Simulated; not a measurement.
KAgCO₃: 17O NMR of the central transition

Cell: a COD entry, relaxed with PBE at fixed cell and then changed (all 2 K of one site replaced by Ag, ions relaxed).

Space group C2/c (No. 15); a = 5.6750, b = 9.9200, c = 7.0180 Å, β = 96.80°.

```csv
site,Wyckoff,site symmetry,x,y,z
Ag,4e,2,0.5000,0.8684,0.7500
K,4a,-1,0.0000,0.0000,0.0000
C,4e,2,0.5000,0.8372,0.2500
O7,4e,2,0.5000,0.7070,0.2500
O9,8f,1,0.6827,0.9045,0.2048
```

One atom of each set is listed; the run and its k-mesh use a cell of 12 atoms with edges of 5.71, 5.71, 7.02 Å.

All values are calculated (DFT, PBE, plane waves and PAW, scalar-relativistic, 420 eV cutoff, Γ-centred 5×5×3 k-points, Fermi–Dirac smearing 0.02 eV), not measured.

17O has I = 5/2 and Q = -25.58 mb (Pyykkö 2018); at 35.2 T its Larmor frequency is ν₀ = 203.3 MHz. Only the quadrupole interaction is simulated: positions count from each site's isotropic chemical shift, and J coupling is left out, as are shift anisotropy and dipolar coupling, which fast spinning averages.

(1) What does the 17O spectrum (fast magic-angle spinning) show for each site?

Answers

(1) 

```
site                                                  first shell  C_Q (MHz)     η  P_Q (MHz)  δ_QIS (ppm)  breadth (kHz)
  O7            1 C at 1.29 Å; also 2 K at 2.70 Å, 2 Ag at 2.93 Å      -7.06  0.75       7.70        -8.60           3.99
  O9  1 C at 1.30 Å; also 3 Ag at 2.52–3.26 Å, 2 K at 2.61–2.75 Å      -6.97  0.65       7.44        -8.04           3.77
```

δ_QIS = −(ν_Q²/30ν₀²)[I(I+1) − 3/4](1 + η²/3) × 10⁶ ppm with ν_Q = 3|C_Q|/[2I(2I−1)]; it falls as 1/B₀² in ppm, and the breadth as 1/B₀ in kHz.

At O9 V_zz points along its bond to C (within 4°).

Time and hardware: the run behind this (12 atoms in its input) took 2.2 min of wall time on one thread of Arm Neoverse V1. The command was `dft run input.yaml --threads 1 --pin off --max-ram 3072MiB --backend cpu --events-out ev --progress --plain --runs-dir out`. The host was shared, so the time is rough. The program was a development build.
